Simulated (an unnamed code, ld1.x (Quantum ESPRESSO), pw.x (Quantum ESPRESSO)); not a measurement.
**Equation-of-state test of one RRKJ potential (Cd)**

Cd, norm-conserving RRKJ (Kleinman–Bylander form), made with ld1.x (Quantum ESPRESSO) 7.5 (PBE, scalar-relativistic). Core [Kr] 4d10, reference 5s2 5p0. Waves: 5p (bound, empty): rc 3.10 bohr; 5s (bound): rc 2.30 bohr. Local part: the s channel. Core correction: Bessel-smoothed model core, default radius (core density twice the valence density). rho0 = 0.01.

Crystal test: bcc Cd in pw.x 7.5, no spin, 13³ k-points, Fermi–Dirac smearing 0.01 Ry, cutoffs 50/200 Ry. The reference is all-electron LAPW (unnamed code) with the same functional, mesh and smearing; V0 and B0 come from Birch–Murnaghan fits to the pressures at five volumes. Errors are pseudo minus all-electron; Δ is the rms difference of the E(V) curves that follow from these fits, minima aligned, over ±6 % about the mean V0. Mesh and smearing are coarse, so the numbers serve the comparison and aren't converged zero-temperature values; the lattice is a test structure that the element need not adopt.

```tsv
V (Å³/atom)	P all-electron (GPa)	P pseudo (GPa)
22.321	2.01	-16.08
22.909	0.82	-15.70
23.496	-0.18	-15.30
24.083	-1.00	-14.88
24.671	-1.68	-14.45
```

All-electron: a0 = 3.603 Å (V0 = 23.38 Å³/atom), B0 = 37.4 GPa.

Pseudopotential: mean pressure error (GPa): -15.28. The pressure does not cross zero within the volumes sampled, so no fit is given. The largest radius (3.10 bohr) exceeds half the bond length (2.95 bohr), so the spheres overlap, which is one possible source of error among others. This is a poor potential for the solid. The pseudo pressure rises with volume over the whole range, a mechanical instability.

Question: At the middle volume, how do free energy and pressure move when the wave cutoff is lowered (ecutrho kept at four times it)?

Answer:

| cutoff (Ry) | shift of F (meV/atom) | shift of P (GPa) |
| --- | --- | --- |
| 22 | +7.8 | -0.25 |
| 30 | +2.9 | -0.00 |
| 40 | +0.7 | -0.03 |

Input at the middle volume:

```
&control
  calculation='scf', prefix='x', pseudo_dir='./', outdir='./tmp', tstress=.true., disk_io='none'
/
&system
  ibrav=0, nat=1, ntyp=1, ecutwfc=50, ecutrho=200, nbnd=8,
  occupations='smearing', smearing='fd', degauss=0.01
/
&electrons
  conv_thr=1e-09, mixing_beta=0.4, electron_maxstep=70
/
ATOMIC_SPECIES
Cd 1.0 Cd.UPF
CELL_PARAMETERS angstrom
  -1.80431066 1.80431066 1.80431066
  1.80431066 -1.80431066 1.80431066
  1.80431066 1.80431066 -1.80431066
ATOMIC_POSITIONS crystal
Cd 0.0000 0.0000 0.0000
K_POINTS automatic
13 13 13 0 0 0
```

```bash
pw.x < Cd.scf.in > Cd.scf.out
```

Lines of the output:

```
Message from routine setup:
     using ibrav=0 with symmetry is DISCOURAGED, use correct ibrav instead
     lattice parameter (alat)  =       5.9057  a.u.
     unit-cell volume          =     158.5589 (a.u.)^3
     number of electrons       =         2.00
     number of Kohn-Sham states=            8
     kinetic-energy cutoff     =      50.0000  Ry
     charge density cutoff     =     200.0000  Ry
     scf convergence threshold =      1.0E-09
     Exchange-correlation= PBE
     number of k points=    84  Fermi-Dirac smearing, width (Ry)=  0.0100
     iteration #  1     ecut=    50.00 Ry     beta= 0.40
     total energy              =     -11.45584770 Ry
     estimated scf accuracy    <       0.00459520 Ry
     iteration #  2     ecut=    50.00 Ry     beta= 0.40
     total energy              =     -11.45536327 Ry
     estimated scf accuracy    <       0.00157334 Ry
     iteration #  3     ecut=    50.00 Ry     beta= 0.40
     total energy              =     -11.45539622 Ry
     estimated scf accuracy    <       0.00000026 Ry
     iteration #  4     ecut=    50.00 Ry     beta= 0.40
     total energy              =     -11.45539729 Ry
     estimated scf accuracy    <       0.00000012 Ry
     iteration #  5     ecut=    50.00 Ry     beta= 0.40
     total energy              =     -11.45539730 Ry
     estimated scf accuracy    <       0.00000001 Ry
     iteration #  6     ecut=    50.00 Ry     beta= 0.40
     the Fermi energy is     2.3006 ev
!    total energy              =     -11.45539730 Ry
     estimated scf accuracy    <          1.8E-10 Ry
     smearing contrib. (-TS)   =      -0.00185378 Ry
     The total energy is F=E-TS. E is the sum of the following terms:
     one-electron contribution =       1.33247148 Ry
     hartree contribution      =       0.00342556 Ry
     xc contribution           =     -10.65477554 Ry
     ewald contribution        =      -2.13466502 Ry
     convergence has been achieved in   6 iterations
          total   stress  (Ry/bohr**3)                   (kbar)     P=     -152.97
     Message from routine punch:
     Nothing written, as per user request (disk_io='none')
```

The run at the middle volume (84 k-points, 6 iterations) took about 7.4 s on one core of a shared host (Neoverse-V1, 32 threads, 247 GiB, load 16).
